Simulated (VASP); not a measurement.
# B₆₄N₆₃: finite-size correction: vacancy of N, charge 3

B₆₄N₆₃, defect, 127 atoms in the cell. PBE, charged point defect in a supercell; PAW potentials N, B (PBE set).

Defect: vacancy of N; Charge (e): 3.

## Input

INCAR.step1:
```
PREC = Accurate
ENCUT = 600
EDIFF = 1E-7
ISMEAR = 0
SIGMA = 0.05
ALGO = Normal
LREAL = False
LASPH = True
NELM = 100
LWAVE = False
LCHARG = False
IBRION = 2
NSW = 30
ISIF = 3
EDIFFG = -0.005
KPAR = 4
```

INCAR.step2:
```
PREC = Accurate
ENCUT = 560
EDIFF = 1E-8
ISMEAR = 0
SIGMA = 0.05
ALGO = Normal
LREAL = False
LASPH = True
NELM = 100
LWAVE = False
LCHARG = False
LEPSILON = True
KPAR = 4
```

INCAR.step3:
```
PREC = Accurate
ENCUT = 600
EDIFF = 1E-6
ISMEAR = 0
SIGMA = 0.05
ALGO = Normal
LREAL = Auto
LASPH = True
NELM = 100
LWAVE = False
LCHARG = False
KPAR = 2
NCORE = 2
```

INCAR.step4, as INCAR.step3 but for:
```
+ ISPIN = 2
+ NUPDOWN = 1
```

INCAR.step5, as INCAR.step4 but for:
```
- LWAVE = False
- ISPIN = 2
- NUPDOWN = 1
+ LWAVE = True
+ NELECT = 504.0
```

KPOINTS.step1:
```
k-points
0
Gamma
  11 11 11
```

KPOINTS.step2:
```
k-points
0
Monkhorst-Pack
  12 12 12
```

KPOINTS.step3:
```
Automatic mesh
0
Gamma
  2 2 2
  0 0 0
```

POSCAR.step1:
```
BN
1.0
    0.0000000000      1.8130010000      1.8130010000
    1.8130010000      0.0000000000      1.8130010000
    1.8130010000      1.8130010000      0.0000000000
N B
1 1
Direct
    0.7500000000      0.7500000000      0.7500000000
    0.0000000000      0.0000000000      0.0000000000
```

POSCAR.step2:
```
BN
1.0
    0.0000000000      1.8122639968      1.8122639968
    1.8122639968      0.0000000000      1.8122639968
    1.8122639968      1.8122639968      0.0000000000
N B
1 1
Direct
    0.7500000000      0.7500000000      0.7500000000
    0.0000000000      0.0000000000      0.0000000000
```

POSCAR.step3:
```
BN
1.0
    0.0000000000      7.2490559872      7.2490559872
    7.2490559872      0.0000000000      7.2490559872
    7.2490559872      7.2490559872      0.0000000000
N B
64 64
Direct
    0.1875000000      0.1875000000      0.1875000000
    0.1875000000      0.1875000000      0.4375000000
    0.1875000000      0.1875000000      0.6875000000
    0.1875000000      0.1875000000      0.9375000000
    0.1875000000      0.4375000000      0.1875000000
    0.1875000000      0.4375000000      0.4375000000
    0.1875000000      0.4375000000      0.6875000000
    0.1875000000      0.4375000000      0.9375000000
    0.1875000000      0.6875000000      0.1875000000
    0.1875000000      0.6875000000      0.4375000000
    0.1875000000      0.6875000000      0.6875000000
    0.1875000000      0.6875000000      0.9375000000
    0.1875000000      0.9375000000      0.1875000000
    0.1875000000      0.9375000000      0.4375000000
    0.1875000000      0.9375000000      0.6875000000
    0.1875000000      0.9375000000      0.9375000000
    0.4375000000      0.1875000000      0.1875000000
    0.4375000000      0.1875000000      0.4375000000
    0.4375000000      0.1875000000      0.6875000000
    0.4375000000      0.1875000000      0.9375000000
    0.4375000000      0.4375000000      0.1875000000
    0.4375000000      0.4375000000      0.4375000000
    0.4375000000      0.4375000000      0.6875000000
    0.4375000000      0.4375000000      0.9375000000
    0.4375000000      0.6875000000      0.1875000000
    0.4375000000      0.6875000000      0.4375000000
    0.4375000000      0.6875000000      0.6875000000
    0.4375000000      0.6875000000      0.9375000000
    0.4375000000      0.9375000000      0.1875000000
    0.4375000000      0.9375000000      0.4375000000
    0.4375000000      0.9375000000      0.6875000000
    0.4375000000      0.9375000000      0.9375000000
    0.6875000000      0.1875000000      0.1875000000
    0.6875000000      0.1875000000      0.4375000000
    0.6875000000      0.1875000000      0.6875000000
    0.6875000000      0.1875000000      0.9375000000
    0.6875000000      0.4375000000      0.1875000000
    0.6875000000      0.4375000000      0.4375000000
    0.6875000000      0.4375000000      0.6875000000
    0.6875000000      0.4375000000      0.9375000000
    0.6875000000      0.6875000000      0.1875000000
    0.6875000000      0.6875000000      0.4375000000
    0.6875000000      0.6875000000      0.6875000000
    0.6875000000      0.6875000000      0.9375000000
    0.6875000000      0.9375000000      0.1875000000
    0.6875000000      0.9375000000      0.4375000000
    0.6875000000      0.9375000000      0.6875000000
    0.6875000000      0.9375000000      0.9375000000
    0.9375000000      0.1875000000      0.1875000000
    0.9375000000      0.1875000000      0.4375000000
    0.9375000000      0.1875000000      0.6875000000
    0.9375000000      0.1875000000      0.9375000000
    0.9375000000      0.4375000000      0.1875000000
    0.9375000000      0.4375000000      0.4375000000
    0.9375000000      0.4375000000      0.6875000000
    0.9375000000      0.4375000000      0.9375000000
    0.9375000000      0.6875000000      0.1875000000
    0.9375000000      0.6875000000      0.4375000000
    0.9375000000      0.6875000000      0.6875000000
    0.9375000000      0.6875000000      0.9375000000
    0.9375000000      0.9375000000      0.1875000000
    0.9375000000      0.9375000000      0.4375000000
    0.9375000000      0.9375000000      0.6875000000
    0.9375000000      0.9375000000      0.9375000000
    0.0000000000      0.0000000000      0.0000000000
    0.0000000000      0.0000000000      0.2500000000
    0.0000000000      0.0000000000      0.5000000000
    0.0000000000      0.0000000000      0.7500000000
    0.0000000000      0.2500000000      0.0000000000
    0.0000000000      0.2500000000      0.2500000000
    0.0000000000      0.2500000000      0.5000000000
    0.0000000000      0.2500000000      0.7500000000
    0.0000000000      0.5000000000      0.0000000000
    0.0000000000      0.5000000000      0.2500000000
    0.0000000000      0.5000000000      0.5000000000
    0.0000000000      0.5000000000      0.7500000000
    0.0000000000      0.7500000000      0.0000000000
    0.0000000000      0.7500000000      0.2500000000
    0.0000000000      0.7500000000      0.5000000000
    0.0000000000      0.7500000000      0.7500000000
    0.2500000000      0.0000000000      0.0000000000
    0.2500000000      0.0000000000      0.2500000000
    0.2500000000      0.0000000000      0.5000000000
    0.2500000000      0.0000000000      0.7500000000
    0.2500000000      0.2500000000      0.0000000000
    0.2500000000      0.2500000000      0.2500000000
    0.2500000000      0.2500000000      0.5000000000
    0.2500000000      0.2500000000      0.7500000000
    0.2500000000      0.5000000000      0.0000000000
    0.2500000000      0.5000000000      0.2500000000
    0.2500000000      0.5000000000      0.5000000000
    0.2500000000      0.5000000000      0.7500000000
    0.2500000000      0.7500000000      0.0000000000
    0.2500000000      0.7500000000      0.2500000000
    0.2500000000      0.7500000000      0.5000000000
    0.2500000000      0.7500000000      0.7500000000
    0.5000000000      0.0000000000      0.0000000000
    0.5000000000      0.0000000000      0.2500000000
    0.5000000000      0.0000000000      0.5000000000
    0.5000000000      0.0000000000      0.7500000000
    0.5000000000      0.2500000000      0.0000000000
    0.5000000000      0.2500000000      0.2500000000
    0.5000000000      0.2500000000      0.5000000000
    0.5000000000      0.2500000000      0.7500000000
    0.5000000000      0.5000000000      0.0000000000
    0.5000000000      0.5000000000      0.2500000000
    0.5000000000      0.5000000000      0.5000000000
    0.5000000000      0.5000000000      0.7500000000
    0.5000000000      0.7500000000      0.0000000000
    0.5000000000      0.7500000000      0.2500000000
    0.5000000000      0.7500000000      0.5000000000
    0.5000000000      0.7500000000      0.7500000000
    0.7500000000      0.0000000000      0.0000000000
    0.7500000000      0.0000000000      0.2500000000
    0.7500000000      0.0000000000      0.5000000000
    0.7500000000      0.0000000000      0.7500000000
    0.7500000000      0.2500000000      0.0000000000
    0.7500000000      0.2500000000      0.2500000000
    0.7500000000      0.2500000000      0.5000000000
    0.7500000000      0.2500000000      0.7500000000
    0.7500000000      0.5000000000      0.0000000000
    0.7500000000      0.5000000000      0.2500000000
    0.7500000000      0.5000000000      0.5000000000
    0.7500000000      0.5000000000      0.7500000000
    0.7500000000      0.7500000000      0.0000000000
    0.7500000000      0.7500000000      0.2500000000
    0.7500000000      0.7500000000      0.5000000000
    0.7500000000      0.7500000000      0.7500000000
```

POSCAR.step4:
```
B64N63
1.0
    0.0000000000      7.2490559872      7.2490559872
    7.2490559872      0.0000000000      7.2490559872
    7.2490559872      7.2490559872      0.0000000000
N B
63 64
Direct
    0.1875000000      0.1875000000      0.4375000000
    0.1875000000      0.1875000000      0.6875000000
    0.1875000000      0.1875000000      0.9375000000
    0.1875000000      0.4375000000      0.1875000000
    0.1875000000      0.4375000000      0.4375000000
    0.1875000000      0.4375000000      0.6875000000
    0.1875000000      0.4375000000      0.9375000000
    0.1875000000      0.6875000000      0.1875000000
    0.1875000000      0.6875000000      0.4375000000
    0.1875000000      0.6875000000      0.6875000000
    0.1875000000      0.6875000000      0.9375000000
    0.1875000000      0.9375000000      0.1875000000
    0.1875000000      0.9375000000      0.4375000000
    0.1875000000      0.9375000000      0.6875000000
    0.1875000000      0.9375000000      0.9375000000
    0.4375000000      0.1875000000      0.1875000000
    0.4375000000      0.1875000000      0.4375000000
    0.4375000000      0.1875000000      0.6875000000
    0.4375000000      0.1875000000      0.9375000000
    0.4375000000      0.4375000000      0.1875000000
    0.4375000000      0.4375000000      0.4375000000
    0.4375000000      0.4375000000      0.6875000000
    0.4375000000      0.4375000000      0.9375000000
    0.4375000000      0.6875000000      0.1875000000
    0.4375000000      0.6875000000      0.4375000000
    0.4375000000      0.6875000000      0.6875000000
    0.4375000000      0.6875000000      0.9375000000
    0.4375000000      0.9375000000      0.1875000000
    0.4375000000      0.9375000000      0.4375000000
    0.4375000000      0.9375000000      0.6875000000
    0.4375000000      0.9375000000      0.9375000000
    0.6875000000      0.1875000000      0.1875000000
    0.6875000000      0.1875000000      0.4375000000
    0.6875000000      0.1875000000      0.6875000000
    0.6875000000      0.1875000000      0.9375000000
    0.6875000000      0.4375000000      0.1875000000
    0.6875000000      0.4375000000      0.4375000000
    0.6875000000      0.4375000000      0.6875000000
    0.6875000000      0.4375000000      0.9375000000
    0.6875000000      0.6875000000      0.1875000000
    0.6875000000      0.6875000000      0.4375000000
    0.6875000000      0.6875000000      0.6875000000
    0.6875000000      0.6875000000      0.9375000000
    0.6875000000      0.9375000000      0.1875000000
    0.6875000000      0.9375000000      0.4375000000
    0.6875000000      0.9375000000      0.6875000000
    0.6875000000      0.9375000000      0.9375000000
    0.9375000000      0.1875000000      0.1875000000
    0.9375000000      0.1875000000      0.4375000000
    0.9375000000      0.1875000000      0.6875000000
    0.9375000000      0.1875000000      0.9375000000
    0.9375000000      0.4375000000      0.1875000000
    0.9375000000      0.4375000000      0.4375000000
    0.9375000000      0.4375000000      0.6875000000
    0.9375000000      0.4375000000      0.9375000000
    0.9375000000      0.6875000000      0.1875000000
    0.9375000000      0.6875000000      0.4375000000
    0.9375000000      0.6875000000      0.6875000000
    0.9375000000      0.6875000000      0.9375000000
    0.9375000000      0.9375000000      0.1875000000
    0.9375000000      0.9375000000      0.4375000000
    0.9375000000      0.9375000000      0.6875000000
    0.9375000000      0.9375000000      0.9375000000
    0.0000000000      0.0000000000      0.0000000000
    0.0000000000      0.0000000000      0.2500000000
    0.0000000000      0.0000000000      0.5000000000
    0.0000000000      0.0000000000      0.7500000000
    0.0000000000      0.2500000000      0.0000000000
    0.0000000000      0.2500000000      0.2500000000
    0.0000000000      0.2500000000      0.5000000000
    0.0000000000      0.2500000000      0.7500000000
    0.0000000000      0.5000000000      0.0000000000
    0.0000000000      0.5000000000      0.2500000000
    0.0000000000      0.5000000000      0.5000000000
    0.0000000000      0.5000000000      0.7500000000
    0.0000000000      0.7500000000      0.0000000000
    0.0000000000      0.7500000000      0.2500000000
    0.0000000000      0.7500000000      0.5000000000
    0.0000000000      0.7500000000      0.7500000000
    0.2500000000      0.0000000000      0.0000000000
    0.2500000000      0.0000000000      0.2500000000
    0.2500000000      0.0000000000      0.5000000000
    0.2500000000      0.0000000000      0.7500000000
    0.2500000000      0.2500000000      0.0000000000
    0.2500000000      0.2500000000      0.2500000000
    0.2500000000      0.2500000000      0.5000000000
    0.2500000000      0.2500000000      0.7500000000
    0.2500000000      0.5000000000      0.0000000000
    0.2500000000      0.5000000000      0.2500000000
    0.2500000000      0.5000000000      0.5000000000
    0.2500000000      0.5000000000      0.7500000000
    0.2500000000      0.7500000000      0.0000000000
    0.2500000000      0.7500000000      0.2500000000
    0.2500000000      0.7500000000      0.5000000000
    0.2500000000      0.7500000000      0.7500000000
    0.5000000000      0.0000000000      0.0000000000
    0.5000000000      0.0000000000      0.2500000000
    0.5000000000      0.0000000000      0.5000000000
    0.5000000000      0.0000000000      0.7500000000
    0.5000000000      0.2500000000      0.0000000000
    0.5000000000      0.2500000000      0.2500000000
    0.5000000000      0.2500000000      0.5000000000
    0.5000000000      0.2500000000      0.7500000000
    0.5000000000      0.5000000000      0.0000000000
    0.5000000000      0.5000000000      0.2500000000
    0.5000000000      0.5000000000      0.5000000000
    0.5000000000      0.5000000000      0.7500000000
    0.5000000000      0.7500000000      0.0000000000
    0.5000000000      0.7500000000      0.2500000000
    0.5000000000      0.7500000000      0.5000000000
    0.5000000000      0.7500000000      0.7500000000
    0.7500000000      0.0000000000      0.0000000000
    0.7500000000      0.0000000000      0.2500000000
    0.7500000000      0.0000000000      0.5000000000
    0.7500000000      0.0000000000      0.7500000000
    0.7500000000      0.2500000000      0.0000000000
    0.7500000000      0.2500000000      0.2500000000
    0.7500000000      0.2500000000      0.5000000000
    0.7500000000      0.2500000000      0.7500000000
    0.7500000000      0.5000000000      0.0000000000
    0.7500000000      0.5000000000      0.2500000000
    0.7500000000      0.5000000000      0.5000000000
    0.7500000000      0.5000000000      0.7500000000
    0.7500000000      0.7500000000      0.0000000000
    0.7500000000      0.7500000000      0.2500000000
    0.7500000000      0.7500000000      0.5000000000
    0.7500000000      0.7500000000      0.7500000000
```

Commands (each step's output is kept before the next begins):
```
cat potpaw_PBE.64/N/POTCAR potpaw_PBE.64/B/POTCAR > POTCAR
cp INCAR.step1 INCAR
cp KPOINTS.step1 KPOINTS
cp POSCAR.step1 POSCAR
mpirun -np 4 vasp_std > vasp.out
rm WAVECAR CHG
cp INCAR.step2 INCAR
cp KPOINTS.step2 KPOINTS
cp POSCAR.step2 POSCAR
mpirun -np 4 vasp_std > vasp.out
rm WAVECAR CHG
cp INCAR.step3 INCAR
cp KPOINTS.step3 KPOINTS
cp POSCAR.step3 POSCAR
mpirun -np 4 vasp_std > vasp.out
rm WAVECAR CHG
cp INCAR.step4 INCAR
cp POSCAR.step4 POSCAR
mpirun -np 4 vasp_std > vasp.out
rm WAVECAR CHG
cp INCAR.step5 INCAR
mpirun -np 4 vasp_std > vasp.out
```

## Result

- Level over the valence top, corrected by a screened point charge and aligned potentials (eV): 0.08
- Uncorrected level (eV): 0.97
- Point-charge term (eV): 4.442
- Alignment term (eV): -1.780
- Cube root of the cell's volume (Å): 9.13

Level of the charged state (eV over the valence top):

| Treatment | eV |
|---|---|
| none | 0.97 |
| point charge in the crystal's dielectric | -0.51 |
| and potentials aligned far from the defect | 0.08 |

Supercell on the primitive cell's vectors: (4 0 0), (0 4 0), (0 0 4).

Limits: the atoms stay at their places in the host, so the level is that of the unrelaxed defect; PBE's gap of the host is below the measured one, so levels near the band edges can shift or sink into the bands.

VASP 6.6.1 took 3284 s on 4 cores (Intel Xeon 6975P-C (Granite Rapids)), a shared host.
